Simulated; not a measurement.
# Kick test of a cell of Nb₂O₅

It was reached by relaxing an invented guess, and it needn't be the stable form of this composition.

Computed with DFT PBE, scalar-relativistic, plane waves, PAW. Cutoff 420 eV; k points 8×8×8 on the computed 7-atom cell (Γ-centred); Gaussian smearing, width 0.02 eV; no spin polarisation.

The cell below (7 atoms, space group I4/mmm (No. 139)) is relaxed within its symmetry.

```
Nb O
1.0
    -2.63501    2.63501    4.82749
     2.63501   -2.63501    4.82749
     2.63501    2.63501   -4.82749
Nb O
2 5
Direct
  0.80341 0.80341 0.00000
  0.19659 0.19659 0.00000
  0.50000 0.50000 0.50000
  0.00000 0.50000 0.00000
  0.50000 0.00000 0.00000
  0.00000 0.00000 0.50000
  0.00000 0.00000 0.00000
```

For the test it was strained at random (σ = 1.5 % a component), the atoms were moved at random (σ = 0.15 Å), and all was relaxed again on a coarse 4×4×4 mesh (in the run’s order of axes) with 0.10 eV smearing, with no symmetry imposed.

**Question.** What happens?

**Answer.** It doesn't return. The energy falls by 71 meV/atom on that mesh, the volume changes by -8.1 %, and the end has space group P1 (No. 1) at a loose tolerance. Relaxed again on a 6×6×6 mesh with 0.02 eV smearing, the new structure lies 71 meV/atom below the first (mesh in the axes of the run's cell; the cell below is made exact in the group named). Space group P1 (No. 1), triclinic, a = 5.096 Å, b = 5.100 Å, c = 5.843 Å, α = 64.9°, β = 66.3°, γ = 89.9°. Nb on its first site is surrounded by 5 O at 1.84–2.08 Å; around Nb on its second site lie 5 O at 1.83–2.05 Å; O on its first site has 1 Nb at 1.87 Å and 1 Nb at 2.00 Å; around O on its second site lie 2 Nb at 1.88–1.98 Å; 3 more sites not described.

```xyz
7
Lattice="5.0955 0.0000 0.0000 0.0080 5.1000 0.0000 2.3532 2.4780 4.7400" Properties=species:S:1:pos:R:3 pbc="T T T"
Nb    4.9903    5.0335    1.9101
Nb    2.4447    2.4858    2.8314
O     3.9157    6.2206    2.8710
O     3.5697    3.6610    1.8820
O     1.3369    1.4286    1.8340
O     6.1431    3.9867    2.8932
O     7.4266    7.4957    4.7385
```

Wall-clock times with 7 atoms in the input, where recorded: PBE single point, 3.7 s; PBE cell relaxation (3 runs), 36 s to 2.8 min each. They ran on one thread of Arm Neoverse V1. Launch command: `dft run input.yaml --threads 1 --pin off --max-ram 2560MiB --backend cpu --events-out ev --progress --plain --runs-dir out`. Each time covers all that its run computed. The hosts were shared, and the program was a development build.
